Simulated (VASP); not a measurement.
# C: surface energy

C, slab, 12 atoms in the cell. R2SCAN; PAW potentials C (PBE set).

Crystal: C, P6_3/mmc; Vacuum (Å): 12; k-point spacing in the plane (1/Å): 0.25; Face: (0 0 1); Atomic planes: 12; Free planes on each face: 3; Starting cell: bulk cell relaxed first with the same functional.

## Input

INCAR.step1:
```
SYSTEM = C
PREC = Accurate
ENCUT = 525
EDIFF = 1E-6
ISMEAR = 1
SIGMA = 0.1
LREAL = .FALSE.
LASPH = .TRUE.
ALGO = Normal
NELM = 120
LWAVE = .FALSE.
LCHARG = .FALSE.
METAGGA = R2SCAN
LMIXTAU = .TRUE.
KPAR = 8
```

INCAR.step3, as INCAR.step1 but for:
```
+ LVHAR = .TRUE.
+ LVACPOTAV = .TRUE.
+ LDIPOL = .TRUE.
+ IDIPOL = 3
+ DIPOL = 0.5 0.5 0.5
+ IBRION = 2
+ NSW = 80
+ EDIFFG = -0.005
+ ISIF = 2
```

KPOINTS.step1:
```
Automatic mesh
0
Gamma
  12 12 13
  0 0 0
```

KPOINTS.step2:
```
Automatic mesh
0
Gamma
  12 12 1
  0 0 0
```

POSCAR.step1:
```
C
1.0
    2.5038149797      0.0000000000      0.0000000000
   -1.2519074899      2.1683673788      0.0000000000
    0.0000000000      0.0000000000      4.1697982608
C
4
Direct
    0.6666666700      0.3333333300      0.9375000000
    0.3333333300      0.6666666700      0.4375000000
    0.6666666700      0.3333333300      0.5630097130
    0.3333333300      0.6666666700      0.0630097130
```

POSCAR.step2:
```
C
1.0
    2.5038149797      0.0000000000      0.0000000000
   -1.2519074899      2.1683673788      0.0000000000
    0.0000000000      0.0000000000     22.9478458366
C
12
Direct
    0.6666666700      0.3333333300      0.3523162562
    0.3333333300      0.6666666700      0.2614624502
    0.6666666700      0.3333333300      0.2842685204
    0.3333333300      0.6666666700      0.3751223263
    0.6666666700      0.3333333300      0.5340238678
    0.3333333300      0.6666666700      0.4431700620
    0.6666666700      0.3333333300      0.4659761322
    0.3333333300      0.6666666700      0.5568299380
    0.6666666700      0.3333333300      0.7157314796
    0.3333333300      0.6666666700      0.6248776737
    0.6666666700      0.3333333300      0.6476837438
    0.3333333300      0.6666666700      0.7385375498
```

POSCAR.step3:
```
C
1.0
    2.5038149797      0.0000000000      0.0000000000
   -1.2519074899      2.1683673788      0.0000000000
    0.0000000000      0.0000000000     22.9478458366
C
12
Selective dynamics
Direct
    0.6666666700      0.3333333300      0.3523162562  T T T
    0.3333333300      0.6666666700      0.2614624502  T T T
    0.6666666700      0.3333333300      0.2842685204  T T T
    0.3333333300      0.6666666700      0.3751223263  F F F
    0.6666666700      0.3333333300      0.5340238678  F F F
    0.3333333300      0.6666666700      0.4431700620  F F F
    0.6666666700      0.3333333300      0.4659761322  F F F
    0.3333333300      0.6666666700      0.5568299380  F F F
    0.6666666700      0.3333333300      0.7157314796  T T T
    0.3333333300      0.6666666700      0.6248776737  F F F
    0.6666666700      0.3333333300      0.6476837438  T T T
    0.3333333300      0.6666666700      0.7385375498  T T T
```

Commands (each step's output is kept before the next begins):
```
cat potpaw_PBE.64/C/POTCAR > POTCAR
cp INCAR.step1 INCAR
cp KPOINTS.step1 KPOINTS
cp POSCAR.step1 POSCAR
mpirun -np 8 vasp_std > vasp.out
rm WAVECAR CHG
cp KPOINTS.step2 KPOINTS
cp POSCAR.step2 POSCAR
mpirun -np 8 vasp_std > vasp.out
rm WAVECAR CHG
cp INCAR.step3 INCAR
cp POSCAR.step3 POSCAR
mpirun -np 8 vasp_std > vasp.out
```

## Result

- Surface energy (J/m²): 6.48
- Surface energy, atoms not relaxed (J/m²): 8.03
- Work function, upper and lower face (eV): 5.02, 5.02

Work function: 5.02 eV on both faces.

Spacings from the top against the bulk: -51.6 %, +16.3 %, -8.9 %.

VASP 6.6.1 took 941 s on 8 cores (AMD EPYC 7R13 (Zen 3)), a shared host.
